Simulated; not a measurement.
**N started at a second open point in α-quartz SiO2, 73 atoms, charge +1**

All numbers come from an electronic-structure code (PAW, plane waves, no spin–orbit coupling) at the single k point (¼, ¼, ¼) without its symmetry partners. The atoms were relaxed with PBEsol in a fixed cell; other functionals are single points on those atoms unless said otherwise. The valence top and gap of the host come from its small cell on a dense mesh, with the band extrema sought between the mesh points, lined up by the mean potential, PBEsol gap 5.72 eV, HSE06 gap 7.67 eV. The charge correction uses an assumed dielectric constant of 4.5.

Relaxed structure:

```yaml
crystal:
  lattice:
    - [9.90164, 0.00000, 0.00000]
    - [-4.95082, 8.57507, 0.00000]
    - [0.00000, 0.00000, 10.88588]
  atoms:
    - { symbol: Si, position: [0.23843, 0.00654, 0.17026] }
    - { symbol: Si, position: [0.24524, 0.00898, 0.66531] }
    - { symbol: Si, position: [0.23239, 0.49689, 0.15812] }
    - { symbol: Si, position: [0.23457, 0.51648, 0.67221] }
    - { symbol: Si, position: [0.72463, 0.99675, 0.17401] }
    - { symbol: Si, position: [0.73518, 0.99710, 0.66502] }
    - { symbol: Si, position: [0.74312, 0.49667, 0.16173] }
    - { symbol: Si, position: [0.74484, 0.50603, 0.67030] }
    - { symbol: Si, position: [0.99715, 0.23609, 0.33094] }
    - { symbol: Si, position: [0.00429, 0.22884, 0.82993] }
    - { symbol: Si, position: [0.00126, 0.73751, 0.32891] }
    - { symbol: Si, position: [0.00691, 0.75070, 0.83443] }
    - { symbol: Si, position: [0.50400, 0.24299, 0.33260] }
    - { symbol: Si, position: [0.50859, 0.23975, 0.83413] }
    - { symbol: Si, position: [0.50299, 0.71781, 0.32847] }
    - { symbol: Si, position: [0.49976, 0.73925, 0.83769] }
    - { symbol: Si, position: [0.26648, 0.26271, 0.99596] }
    - { symbol: Si, position: [0.26871, 0.26954, 0.48972] }
    - { symbol: Si, position: [0.27192, 0.77526, 0.00343] }
    - { symbol: Si, position: [0.23752, 0.75133, 0.51090] }
    - { symbol: Si, position: [0.76999, 0.26024, 0.99998] }
    - { symbol: Si, position: [0.76737, 0.26760, 0.50315] }
    - { symbol: Si, position: [0.76240, 0.76291, 0.99950] }
    - { symbol: Si, position: [0.76932, 0.76336, 0.49797] }
    - { symbol: O, position: [0.20956, 0.13824, 0.10831] }
    - { symbol: O, position: [0.22611, 0.14755, 0.60116] }
    - { symbol: O, position: [0.20957, 0.63702, 0.10612] }
    - { symbol: O, position: [0.16515, 0.62620, 0.62009] }
    - { symbol: O, position: [0.70033, 0.12951, 0.10895] }
    - { symbol: O, position: [0.70838, 0.13256, 0.60722] }
    - { symbol: O, position: [0.70982, 0.62533, 0.10016] }
    - { symbol: O, position: [0.71347, 0.63503, 0.60567] }
    - { symbol: O, position: [0.36079, 0.07877, 0.28419] }
    - { symbol: O, position: [0.37801, 0.07903, 0.76975] }
    - { symbol: O, position: [0.37062, 0.56467, 0.26307] }
    - { symbol: O, position: [0.35256, 0.57633, 0.78892] }
    - { symbol: O, position: [0.86238, 0.07228, 0.27567] }
    - { symbol: O, position: [0.87066, 0.06737, 0.76848] }
    - { symbol: O, position: [0.86896, 0.57357, 0.27292] }
    - { symbol: O, position: [0.87583, 0.58593, 0.77669] }
    - { symbol: O, position: [0.43594, 0.32039, 0.43066] }
    - { symbol: O, position: [0.43132, 0.29278, 0.94136] }
    - { symbol: O, position: [0.39297, 0.71410, 0.46572] }
    - { symbol: O, position: [0.43601, 0.80600, 0.94568] }
    - { symbol: O, position: [0.92719, 0.29716, 0.43790] }
    - { symbol: O, position: [0.92914, 0.27975, 0.94115] }
    - { symbol: O, position: [0.93443, 0.79563, 0.44098] }
    - { symbol: O, position: [0.92959, 0.80907, 0.93853] }
    - { symbol: O, position: [0.13024, 0.20487, 0.39040] }
    - { symbol: O, position: [0.13724, 0.19716, 0.88712] }
    - { symbol: O, position: [0.14037, 0.71102, 0.38598] }
    - { symbol: O, position: [0.14232, 0.72645, 0.89593] }
    - { symbol: O, position: [0.63012, 0.21099, 0.40071] }
    - { symbol: O, position: [0.64062, 0.20830, 0.89208] }
    - { symbol: O, position: [0.64449, 0.70273, 0.38321] }
    - { symbol: O, position: [0.63199, 0.70532, 0.89165] }
    - { symbol: O, position: [0.07334, 0.36689, 0.22360] }
    - { symbol: O, position: [0.07926, 0.36198, 0.72394] }
    - { symbol: O, position: [0.07322, 0.86907, 0.22328] }
    - { symbol: O, position: [0.08075, 0.87975, 0.72403] }
    - { symbol: O, position: [0.58006, 0.36125, 0.21843] }
    - { symbol: O, position: [0.58189, 0.37427, 0.72960] }
    - { symbol: O, position: [0.56231, 0.87423, 0.24872] }
    - { symbol: O, position: [0.57170, 0.86445, 0.72528] }
    - { symbol: O, position: [0.28821, 0.42538, 0.04935] }
    - { symbol: O, position: [0.27553, 0.43530, 0.54580] }
    - { symbol: O, position: [0.30571, 0.93596, 0.06872] }
    - { symbol: O, position: [0.29893, 0.92602, 0.55840] }
    - { symbol: O, position: [0.80930, 0.42623, 0.05916] }
    - { symbol: O, position: [0.80337, 0.43043, 0.56550] }
    - { symbol: O, position: [0.77153, 0.91070, 0.07080] }
    - { symbol: O, position: [0.78510, 0.92231, 0.55263] }
    - { symbol: N, position: [0.41581, 0.62158, 0.55620] }
```

Chemical potentials μ are those of reference phases of the elements at zero temperature by the same functional (the usual solids, diamond for C, grey Sn, and the molecules H2, N2, O2, F2, Cl2, Br2 and S8).

```
functional  E(defect) − E(host) − Σ nμ + q·E_VBM (eV)  monopole (eV)  alignment (eV)  formation energy at E_F = VBM (eV)  moment (μB)            wall time, shared host
    PBEsol                                       4.25           0.47            0.05                                4.77  0 (no spin)  65 s on NVIDIA H100 (relaxation)
     HSE06                                       3.97           0.47            0.06                                4.50  0 (no spin)               42 s on NVIDIA H100
```

HSE06 one-electron levels near the gap (the ten most localised at most), from the host's valence top, not corrected for the charge's images:

| level (eV) | spin | filling | atoms sharing it | element of the atom with most weight |
| --- | --- | --- | --- | --- |
| -0.22 | both | 2.00 | 30.2 | spread |
| -0.16 | both | 2.00 | 24.3 | spread |
| -0.12 | both | 2.00 | 28.9 | spread |
| 0.00 | both | 2.00 | 28.5 | spread |
| 0.05 | both | 2.00 | 26.1 | spread |
| 0.10 | both | 2.00 | 27.8 | spread |
| 0.13 | both | 2.00 | 24.4 | spread |
| 0.72 | both | 2.00 | 2.9 | N |
| 5.88 | both | 0.00 | 2.8 | N |
| 7.97 | both | 0.00 | 11.8 | N |

All elements are taken at their own reference at once; growth conditions shift these energies, within the limits that competing phases set.

One k point and a cell of this size can leave errors of several tenths of an eV in such numbers.

The relaxed coordinates show nitrogen inserted among the lattice oxygens rather than replacing one. It forms one N–O bond of ordinary single-bond length and a second, clearly stretched one, while a silicon neighbour lies well beyond a normal Si–N bond. Both oxygens keep their two silicon neighbours, with lengthened Si–O bonds, which suggests oxonium-like donation of oxygen lone pairs to an electron-poor N⁺ centre.

The HSE06 levels fit this picture: a filled, N-centred state low in the gap at 0.72 eV, probably of lone-pair character, and an empty one in the upper gap at 5.88 eV, probably N–O antibonding. Each is shared by about three atoms, as expected for a compact O–N–O unit.

The formation energy, 4.50 eV in HSE06 with the Fermi level at the valence top, reflects both the strained oxygen bonding and the cost of breaking the very strong triple bond of N2. Whether a triplet or another charge state would be preferred remains open, since only the spin-paired cation was computed.
